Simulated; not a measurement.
Theory: DFT PBE, scalar-relativistic, plane waves, PAW. Settings: cutoff 420 eV, Γ-centred meshes spaced at most about 0.3 Å⁻¹ (2π included), Gaussian smearing. No spin polarisation.

These are static total energies at zero pressure.

Two forms of Be3Te2O were relaxed alike.

A.

```xyz
12
Lattice="5.3820 -3.0718 0.0000 5.3820 3.0718 0.0000 0.0000 0.0000 6.7749" Properties=species:S:1:pos:R:3 pbc="T T T"
Be    6.7425    1.8823    2.6006
Be    4.0215    1.8823    2.6006
Be    5.3820   -0.4014    3.0768
Be    6.7425   -1.8823    5.9880
Be    4.0215   -1.8823    5.9880
Be    5.3820    0.4014    6.4642
Te    3.5911   -1.9648    3.4633
Te    3.5911    1.9648    0.0758
Te    7.1729   -1.9648    3.4633
Te    7.1729    1.9648    0.0758
O     5.3820    1.1080    2.8897
O     5.3820   -1.1080    6.2772
```

B.

```xyz
6
Lattice="3.0784 -5.3944 0.0000 3.0784 5.3944 0.0000 -2.2143 0.0000 3.3598" Properties=species:S:1:pos:R:3 pbc="T T T"
Be    0.7202   -1.3611    0.8167
Be    0.7202    1.3611    0.8167
Be    4.6085    0.0000    0.3277
Te    0.8181   -1.7895    3.3310
Te    0.8181    1.7895    3.3310
O    -0.0377    0.0000    0.5119
```

Task: Which is lower in energy, and by how much?

Result: B is lower, by 8 meV/atom. A has space group Cmc2_1 (No. 36), 18.7 Å³/atom and a gap of 2.02 eV on its mesh; B has space group Cm (No. 8), 18.6 Å³/atom and a gap of 1.96 eV. In A, Be on a site of symmetry 1 is surrounded by 1 O at 1.59 Å and 3 Te at 2.49–2.56 Å; Te is surrounded by 4 Be at 2.41–2.56 Å; around O lie 3 Be at 1.52–1.59 Å; 1 more site not described. In B, Be on a site of symmetry 1 has 1 O at 1.59 Å and 3 Te at 2.50–2.55 Å; Te has 4 Be at 2.41–2.55 Å; around O lie 3 Be at 1.52–1.59 Å; 1 more site not described. Origin: A and B, each invented, then shaken at random and relaxed again.

These runs have no spin–orbit coupling, which can matter for Te. Kohn–Sham gaps at this level usually fall short of measured ones. The missing spin–orbit coupling can work the other way here. Cells relaxed within their symmetry can be saddle points.
